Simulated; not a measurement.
The calculation used an electronic-structure code, DFT PBE, scalar-relativistic, plane waves, PAW. All cells share a 420 eV cutoff and Γ-centred k meshes spaced about 0.3 Å⁻¹ or finer (0.25 for metals, 2π included). No spin polarisation.

All energies are static (0 K, no zero-point motion).

Two relaxed structures of Na₂Li₂ZrP₂:

A.

```
CELL_PARAMETERS angstrom
-2.57957 2.57957 5.84146
2.57957 -2.57957 5.84146
2.57957 2.57957 -5.84146
ATOMIC_POSITIONS crystal
Na 0.75000 0.25000 0.50000
Na 0.25000 0.75000 0.50000
Li 0.40325 0.40325 0.00000
Li 0.59675 0.59675 0.00000
Zr 0.00000 0.00000 0.00000
P 0.50000 0.00000 0.50000
P 0.00000 0.50000 0.50000
```

B.

```
CELL_PARAMETERS angstrom
-2.65430 2.65430 5.01522
2.65430 -2.65430 5.01522
2.65430 2.65430 -5.01522
ATOMIC_POSITIONS crystal
Na 0.86597 0.86597 0.00000
Na 0.13403 0.13403 0.00000
Li 0.75000 0.25000 0.50000
Li 0.25000 0.75000 0.50000
Zr 0.50000 0.50000 0.00000
P 0.50000 0.00000 0.50000
P 0.00000 0.50000 0.50000
```

Problem. Which arrangement of the elements on these sites is preferred, and by what margin?

Solution. B is lower, by 17 meV/atom. The two share one framework of sites and differ in which element sits where. A has space group I4/mmm (No. 139), 22.2 Å³/atom and no gap on its mesh; B has space group I4/mmm (No. 139), 20.2 Å³/atom and no gap. Counting Li, Na or Zr atoms around P (for each partner element, those within 1.25 times its shortest distance or 1.15 times the sum of covalent radii, where it is the nearest in units of that sum or under 1.3; a plus sign parts groups by distance over the sum of covalent radii), A and B both have P 2+6. The denser one is the lower, and pressure would at first widen the difference. Both come from trial cells of a structure search, whose lowest cell (R-3m, 20.7 Å³/atom) lies 289 meV/atom below the lower of the two.

For metals, differences of a few meV/atom aren't resolved. A magnetic state wasn't ruled out in cells without spin, among them I4/mmm at 20.2 Å³/atom. Trial moments fell under 0.15 μB along the way in I4/mmm; another start might hold them. Cells relaxed within their symmetry can be saddle points.

Wall-clock times with 7 atoms in the input, where recorded: PBE single point (2 runs), 13 to 41 s each; PBE cell relaxation (3 runs), 54 s to 4 min each. They ran on one thread of Intel Xeon Platinum 8375C (Ice Lake). Launch command: `dft run input.yaml --threads 1 --pin off --max-ram 2560MiB --backend cpu --events-out ev --progress --plain --runs-dir out`. This isn't a like-for-like benchmark. The hosts were shared, so the times are rough. The program was a development build.
